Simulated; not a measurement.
Input

```yaml
crystal:
  lattice:
    - [-4.4, 4.4, 4.4]
    - [4.4, -4.4, 4.4]
    - [4.4, 4.4, -4.4]
  atoms:
    - { symbol: Mn, position: [0.366, 1.0, 1.0], spin: -2.5 }
    - { symbol: Mn, position: [0.609, 0.323, 0.0], spin: 0.6 }
    - { symbol: Mn, position: [0.609, 0.0, 0.323], spin: 0.6 }
    - { symbol: Mn, position: [0.811, 0.633, 1.0], spin: -0.6 }
    - { symbol: Mn, position: [0.811, 0.0, 0.633], spin: -0.6 }
    - { symbol: Mn, position: [0.822, 0.189, 0.189], spin: -0.6 }
    - { symbol: Mn, position: [0.0, 0.366, 0.0], spin: -2.5 }
    - { symbol: Mn, position: [0.323, 0.609, 0.0], spin: 0.6 }
    - { symbol: Mn, position: [0.0, 0.609, 0.323], spin: 0.6 }
    - { symbol: Mn, position: [0.633, 0.811, 0.0], spin: -0.6 }
    - { symbol: Mn, position: [1.0, 0.811, 0.633], spin: -0.6 }
    - { symbol: Mn, position: [0.189, 0.822, 0.189], spin: -0.6 }
    - { symbol: Mn, position: [0.0, 0.0, 0.366], spin: -2.5 }
    - { symbol: Mn, position: [0.0, 0.323, 0.609], spin: 0.6 }
    - { symbol: Mn, position: [0.323, 0.0, 0.609], spin: 0.6 }
    - { symbol: Mn, position: [0.0, 0.633, 0.811], spin: -0.6 }
    - { symbol: Mn, position: [0.633, 1.0, 0.811], spin: -0.6 }
    - { symbol: Mn, position: [0.189, 0.189, 0.822], spin: -0.6 }
    - { symbol: Mn, position: [0.0, 0.0, 0.0], spin: 3.0 }
    - { symbol: Mn, position: [0.634, 0.634, 0.634], spin: -2.5 }
    - { symbol: Mn, position: [0.391, 0.391, 0.714], spin: 0.6 }
    - { symbol: Mn, position: [0.714, 0.391, 0.391], spin: 0.6 }
    - { symbol: Mn, position: [0.391, 0.714, 0.391], spin: 0.6 }
    - { symbol: Mn, position: [0.677, 0.677, 0.286], spin: 0.6 }
    - { symbol: Mn, position: [0.286, 0.677, 0.677], spin: 0.6 }
    - { symbol: Mn, position: [0.677, 0.286, 0.677], spin: 0.6 }
    - { symbol: Mn, position: [0.367, 0.367, 0.178], spin: -0.6 }
    - { symbol: Mn, position: [0.178, 0.367, 0.367], spin: -0.6 }
    - { symbol: Mn, position: [0.367, 0.178, 0.367], spin: -0.6 }
hamiltonian:
  xc: pbe
  pseudopotentials:
    kind: paw
    paw:
      Mn: "pseudopotentials/Mn.paw"
basis:
  ecutwfc: 420
  fft_grid_basis: typed
kpoints:
  mp_grid: { grid: [3, 3, 3], shift: [0, 0, 0] }
magnetization:
  spin_polarized: true
scf:
  occupations: { method: fermi_dirac, width: 0.05 }
relax:
  max_steps: 60
  f_tol: 0.02
  cell: {}
```

Output

```
Engine: dft, x86_64-unknown-linux-gnu
Pseudopotentials: kind: paw
Pseudopotential: Mn, paw, valence charge 15, recommended cutoff 420 eV (normal) 
Functional definition: PBE
  parameter kappa = 0.804
  parameter beta = 0.06672455060314922
  exchange = pbe_x(kappa = kappa, mu = beta*pi^2/3)
  correlation = pbe_c(beta = beta)
Crystal: 29 atoms, lattice volume = 340.736 Å³
Basis set: ecut = 420 eV, 6699 PW (Γ), exchange–correlation on 108×108×108 points (8 copies of the dense FFT grid, shifted against one another)
Bands: 278, of which v1, the nominal top of the filled ones, is band 218 counted from 1 (217 counted from 0)
Symmetry: 24 space group operations
Space group: I-43m (ITA 217), of the structure as read, at distance tolerance 7.0e-5 Å
Magnetic group: BNS 217.78 (UNI 1580), of the structure as read, at distance tolerance 7.0e-5 Å
k-points: 4 of 27 (time reversal used)
Non-local potential: Mn, projectors of the file, l = 0: 3, l = 1: 2, l = 2: 3, l = 3: 1
PAW form: soft (Blöchl's): semilocal exchange-correlation on the pseudo side does not see the compensation charge
PAW one-centre angular grid: Mn, 590 points (default); XC on 64 Gauss nodes
Initial density: superposition of atomic densities (chi_scale 0.1, normalization cell)
Starting moments: Σ|m| = 27.4 μB on 29 of 29 sites
Initial wavefunctions: pseudopotential atomic-orbital guess
Functional: x = pbe(κ = 0.804, μ = 0.2195149727645171), c = pbe(β = 0.06672455060314922)
SCF iter   1: F=—  HF=-113071.052715 eV  |F-HF|=—  |Δ(HF+E_count)|=         —  Δρ=7.14e-2 (↑6.21e-2 ↓7.14e-2)  dr2=4.13e1  dr2_m=8.00e-1  M=-4.571 μB ∫|m|=23.283 μB  β_m=0.30  ethr=3.10e-3  ⟨swp⟩=3.2  Hψ=6036  notcnv=0  defer=1
Mixer restart at iter 1: flushing history
spin=Collinear: Kerker preconditioning applied to the charge; magnetization (m = ρ↑ − ρ↓) channel mixes plain (no charge-response kernel on spin).
SCF iter   2: F=—  HF=-113052.202804 eV  |F-HF|=—  |Δ(HF+E_count)|=    1.88e1  Δρ=3.17e-2 (↑2.50e-2 ↓3.17e-2)  dr2=8.03e0  dr2_m=2.89e-1  M=-4.289 μB ∫|m|=24.067 μB  β_m=0.39  ethr=3.10e-3  ⟨swp⟩=3.0  Hψ=3866  notcnv=0  defer=172
SCF iter   3: F=—  HF=-113058.508498 eV  |F-HF|=—  |Δ(HF+E_count)|=    6.31e0  Δρ=1.26e-2 (↑1.26e-2 ↓1.10e-2)  dr2=9.97e-1  dr2_m=1.67e-1  M=-3.823 μB ∫|m|=24.625 μB  β_m=0.70  ethr=1.85e-3  ⟨swp⟩=2.2  Hψ=3309  notcnv=0  defer=161
SCF iter   4: F=—  HF=-113065.692995 eV  |F-HF|=—  |Δ(HF+E_count)|=    7.18e0  Δρ=9.65e-3 (↑9.65e-3 ↓5.07e-3)  dr2=5.58e-1  dr2_m=7.08e-2  M=-3.111 μB ∫|m|=25.040 μB  β_m=0.85  ethr=2.29e-4  ⟨swp⟩=3.4  Hψ=4038  notcnv=0  defer=106
SCF iter   5: F=—  HF=-113065.927533 eV  |F-HF|=—  |Δ(HF+E_count)|=   2.35e-1  Δρ=9.84e-3 (↑7.30e-3 ↓9.84e-3)  dr2=4.92e-1  dr2_m=8.29e-2  M=-2.667 μB ∫|m|=25.527 μB  β_m=0.68  ethr=1.28e-4  ⟨swp⟩=3.8  Hψ=4435  notcnv=0  defer=106
...
  atom   9  Mn    -0.00301461    -0.00045367     0.00045367
  atom  10  Mn    -0.00229705     0.00229705    -0.00016643
  atom  11  Mn    -0.00016643     0.00229705    -0.00229705
  atom  12  Mn     0.00229705     0.00016643     0.00229705
  atom  13  Mn    -0.00008238    -0.00008238     0.00008238
  atom  14  Mn    -0.00301461     0.00045367    -0.00045367
  atom  15  Mn     0.00045367    -0.00301461    -0.00045367
  atom  16  Mn    -0.00016643    -0.00229705     0.00229705
  atom  17  Mn    -0.00229705    -0.00016643     0.00229705
  atom  18  Mn     0.00229705     0.00229705     0.00016643
  atom  19  Mn    -0.00000000    -0.00000000    -0.00000000
  atom  20  Mn     0.00008238     0.00008238     0.00008238
  atom  21  Mn    -0.00045367    -0.00045367     0.00301461
  atom  22  Mn     0.00301461    -0.00045367    -0.00045367
  atom  23  Mn    -0.00045367     0.00301461    -0.00045367
  atom  24  Mn     0.00045367     0.00045367     0.00301461
  atom  25  Mn     0.00301461     0.00045367     0.00045367
  atom  26  Mn     0.00045367     0.00301461     0.00045367
  atom  27  Mn    -0.00229705    -0.00229705     0.00016643
  atom  28  Mn     0.00016643    -0.00229705    -0.00229705
  atom  29  Mn    -0.00229705     0.00016643    -0.00229705
  max |Σ_I F_I| component: 8.63e-17 eV/Å
--- Stress (GPa, compression-positive) ---
        0.016712      -0.000000      -0.000000
       -0.000000       0.016712      -0.000000
       -0.000000      -0.000000       0.016712
  P = ⅓ Tr σ = 0.0167 GPa (0.167 kbar)
--- Relaxed structure (6 steps of the walk, 6 accepted, 2 SCFs on fresh bases) ---
  F+E_penalty+E_count = -113067.05075021 eV   max|allowed force component| = 3.015e-3 eV/Å   (the final SCF, on the basis selected at the relaxed cell)
  cell:  # Å, volume = 320.1268 Å³
    - [-4.309438386231583, 4.309438386231583, 4.309438386231583]
    - [4.309438386231583, -4.309438386231583, 4.309438386231583]
    - [4.309438386231583, 4.309438386231583, -4.309438386231583]
  atoms:
    - { symbol: Mn, position: [0.363984798615306, 0.9999999999999999, 0.9999999999999999] }
    - { symbol: Mn, position: [0.6102726950958748, 0.32225068905441834, 0.0] }
    - { symbol: Mn, position: [0.6102726950958748, 0.0, 0.32225068905441834] }
    - { symbol: Mn, position: [0.805316404309621, 0.6276202669064063, 1.0] }
    - { symbol: Mn, position: [0.8053164043096208, 0.0, 0.6276202669064064] }
    - { symbol: Mn, position: [0.8223038625967852, 0.19468359569037905, 0.19468359569037894] }
    - { symbol: Mn, position: [0.0, 0.363984798615306, 0.0] }
    - { symbol: Mn, position: [0.32225068905441834, 0.6102726950958748, 0.0] }
    - { symbol: Mn, position: [0.0, 0.6102726950958748, 0.32225068905441834] }
    - { symbol: Mn, position: [0.6276202669064064, 0.8053164043096208, 0.0] }
    - { symbol: Mn, position: [1.0, 0.805316404309621, 0.6276202669064063] }
    - { symbol: Mn, position: [0.19468359569037905, 0.8223038625967852, 0.19468359569037894] }
    - { symbol: Mn, position: [0.0, 0.0, 0.363984798615306] }
    - { symbol: Mn, position: [0.0, 0.32225068905441834, 0.6102726950958748] }
    - { symbol: Mn, position: [0.32225068905441834, 0.0, 0.6102726950958748] }
    - { symbol: Mn, position: [0.0, 0.6276202669064064, 0.8053164043096208] }
    - { symbol: Mn, position: [0.6276202669064063, 0.9999999999999999, 0.805316404309621] }
    - { symbol: Mn, position: [0.19468359569037896, 0.19468359569037896, 0.8223038625967852] }
    - { symbol: Mn, position: [-9.941352208526952e-20, -9.771414563936821e-20, -7.052412250493543e-20] }
    - { symbol: Mn, position: [0.6360152013846939, 0.6360152013846939, 0.6360152013846939] }
    - { symbol: Mn, position: [0.3897273049041251, 0.3897273049041251, 0.7119779939585432] }
    - { symbol: Mn, position: [0.7119779939585432, 0.3897273049041251, 0.3897273049041251] }
    - { symbol: Mn, position: [0.3897273049041251, 0.7119779939585432, 0.3897273049041251] }
    - { symbol: Mn, position: [0.6777493109455817, 0.6777493109455817, 0.28802200604145645] }
    - { symbol: Mn, position: [0.28802200604145645, 0.6777493109455817, 0.6777493109455817] }
    - { symbol: Mn, position: [0.6777493109455817, 0.28802200604145645, 0.6777493109455817] }
    - { symbol: Mn, position: [0.3723797330935935, 0.3723797330935935, 0.17769613740321447] }
    - { symbol: Mn, position: [0.1776961374032145, 0.3723797330935935, 0.3723797330935935] }
    - { symbol: Mn, position: [0.3723797330935935, 0.1776961374032145, 0.3723797330935935] }
```

A run of the PBE relaxation behind this (29 atoms in its input) took 5.4 min of wall time on 10 threads of Intel Xeon Platinum 8259CL (Skylake/Cascade Lake). The command was `dft run input.yaml --threads 10 --pin off --max-ram 40960MiB --backend cpu --events-out ev --progress --plain --runs-dir out`. The host was shared with other jobs. The program was a development build.
